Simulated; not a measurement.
# Settings compared: K$_{3}$As

Launch command:

```bash
dft run input.yaml --threads 1 --pin off --max-ram 2560MiB --backend cpu --events-out ev --progress --plain --runs-dir out
```

input.yaml:

```yaml
crystal:
  lattice:
    - [5.595404, 0.0, 0.0]
    - [-2.797702, 4.845765, 0.0]
    - [0.0, 0.0, 9.775311]
  atoms:
    - { symbol: As, position: [0.3333, 0.6667, 0.25] }
    - { symbol: As, position: [0.6666, 0.3333, 0.75] }
    - { symbol: K, position: [0.0, 0.0, 0.25] }
    - { symbol: K, position: [0.0, 0.0, 0.75] }
    - { symbol: K, position: [0.3333, 0.6667, 0.5833] }
    - { symbol: K, position: [0.6666, 0.3333, 0.0833] }
    - { symbol: K, position: [0.3333, 0.6667, 0.9167] }
    - { symbol: K, position: [0.6667, 0.3334, 0.4167] }
  symmetry: { tolerance: 0.0003 }
kpoints:
  mp_grid: { grid: [4, 4, 2], shift: [0, 0, 0] }
magnetization:
  spin_polarized: false
scf:
  occupations: { method: fermi_dirac }
hamiltonian:
  pseudopotentials: { kind: paw }
  xc: pbe
basis:
  ecutwfc: 420
output:
  forces: true
  stress: true
  eigenvalues: true
```

Origin of the cell: a known structure type with other elements, at an estimated volume, so it need not be a known compound.

The smearing width isn't typed, so it takes its default of 0.1 eV.

Output of this run (shortened):

```
Warning: the atoms were moved onto the symmetric positions of the space group found under crystal.symmetry.tolerance 3.0e-4 (fractional; no operation is sought that the atoms, as they stand i […]
Pseudopotentials: kind: paw
Pseudopotential: As, paw, valence charge 15, recommended cutoff 420 eV (normal), As.paw
Pseudopotential: K, paw, valence charge 9, recommended cutoff 420 eV (normal), K.paw
Functional definition: PBE
  exchange = pbe_x(kappa = kappa, mu = beta*pi^2/3)
  correlation = pbe_c(beta = beta)
Crystal: 8 atoms, lattice volume = 265.048 Å³
Basis set: ecut = 420 eV, 5181 PW (Γ), exchange–correlation on 80×80×144 points (8 copies of the dense FFT grid, shifted against one another)
Bands: 51, of which v1, the nominal top of the filled ones, is band 42 counted from 1 (41 counted from 0)
Symmetry: 24 space group operations
Space group: P63/mmc (ITA 194), of the structure as read, at distance tolerance 1.9e-3 Å
[… 5 lines left out …]
Initial density: superposition of atomic densities (neutral atoms: chi_scale 0, normalization atom), corrected by the library's trained network
Functional: x = pbe(κ = 0.804, μ = 0.219515), c = pbe(β = 0.066725)
SCF iter   1: F=—  HF=-18941.320479 eV  Δρ=7.89e-4  dr2=3.99e-3
SCF iter   2: F=—  HF=-18941.319283 eV  Δρ=4.12e-4  dr2=7.26e-4
SCF iter   3: F=—  HF=-18941.319771 eV  Δρ=2.07e-4  dr2=2.32e-4
SCF iter   4: F=—  HF=-18941.320050 eV  Δρ=5.90e-5  dr2=2.17e-5
SCF iter   5: F=—  HF=-18941.320223 eV  Δρ=2.14e-5  dr2=2.94e-6
SCF iter   6: F=—  HF=-18941.320225 eV  Δρ=6.30e-6  dr2=1.56e-7
SCF iter   7: F=-18941.320225 eV  HF=-18941.320225 eV  Δρ=1.78e-6  dr2=1.29e-8
SCF 1 converged in 7 iterations: F = -18941.320225 eV  dr2 = 1.29e-8
SCF converged after 7 iterations
Free energy (F): -18941.320225 eV
Harris-Foulkes:  -18941.320225 eV  (|F-HF|=7.71e-10)
Internal energy: -18941.294491 eV  (E = F + TS)
E sigma→0 (E₀):  -18941.307358 eV
Entropy (-TS):   -0.025734 eV (-3.217 meV/atom)
Fermi energy:    5.404812 eV
--- Per-component energies (eV) ---
  E_band       = -1160.624678
  E_kinetic    = 1735.315943
  E_local      = -7897.680300  (includes V_loc(G=0)·N_el)
  E_nonlocal   = -1262.775147
  E_hartree    = 3563.307028
  E_xc         = -971.281238
  E_vxc        = -1150.524075  (∫ρ·V_xc dr)
  E_paw        = -8362.871604  (= ΣΔE_a)
  E_vpaw       = 288.429739  (= ΣTr[D̂ρ^β])
  E_aug_tail   = -0.000004  (compensation charges beyond the density's cutoff)
  E_ewald      = -5745.309169
  E_smearing   = -0.025734  (= −TS)
  Σ components = -18941.320225   (vs F -18941.320225, Δ=0.00e0)
--- Forces (eV/Å), atoms counted from 1 ---
  atom   1  As     0.000000     0.000000     0.000000
  atom   2  As     0.000000    -0.000000     0.000000
  atom   3  K      0.000000    -0.000000     0.000000
  atom   4  K      0.000000     0.000000     0.000000
  atom   5  K     -0.000000    -0.000000    -0.060929
  atom   6  K      0.000000     0.000000    -0.060929
  atom   7  K     -0.000000    -0.000000     0.060929
  atom   8  K      0.000000     0.000000     0.060929
  max |Σ_I F_I| component: 2.31e-17 eV/Å
--- Stress (GPa, compression-positive) ---
        2.581998       0.000000       0.000000
        0.000000       2.581998       0.000000
        0.000000       0.000000       2.966505
  P = ⅓ Tr σ = 2.7102 GPa (27.102 kbar)
```

The same input was run again with these changes:

1. `accuracy` default → high; `kpoints.mp_grid.grid` [4, 4, 2] → [2, 2, 1]
2. `kpoints.mp_grid.shift` [0, 0, 0] → [0.5, 0.5, 0.5]
3. `crystal.symmetry` { tolerance: 0.0003 } → { detect: false }; `scf.convergence.dr2_threshold` default → 1.0e-05
4. `scf.occupations` misspelt as occupation; `scf.max_iter` default → 80

```
 run            end  SCF iterations  P (GPa)  max force component (eV/Å)  gap on mesh (eV)  moment (μB)  ΔE(σ→0) (meV/atom)
base      converged               7     2.71                       0.061                 –            –                   0
   1      converged              10     2.81                       0.044                 –            –               49.15
   2      converged               7     2.69                       0.058              1.15            –               -2.19
   3      converged               6     2.71                       0.061                 –            –                0.00
   4  input refused               0        –                           –                 –            –                   –
```

Energies are compared only where functional, datasets, charge and starting cell are the same.

Not properties of the system: run 1 (too coarse or loose: `kpoints.mp_grid.grid` = [2, 2, 1]).

Caveats of the base run: the k mesh is coarse if the cell is a metal.

Run 2: the k mesh keeps only part of the crystal's symmetry.
Run 3: the SCF threshold is loose for forces.

The base run ran for 4.5 s on 1 thread of Intel(R) Xeon(R) 6975P-C (Granite Rapids) (shared host), peak memory 0.51 GiB, from the program's own first density.
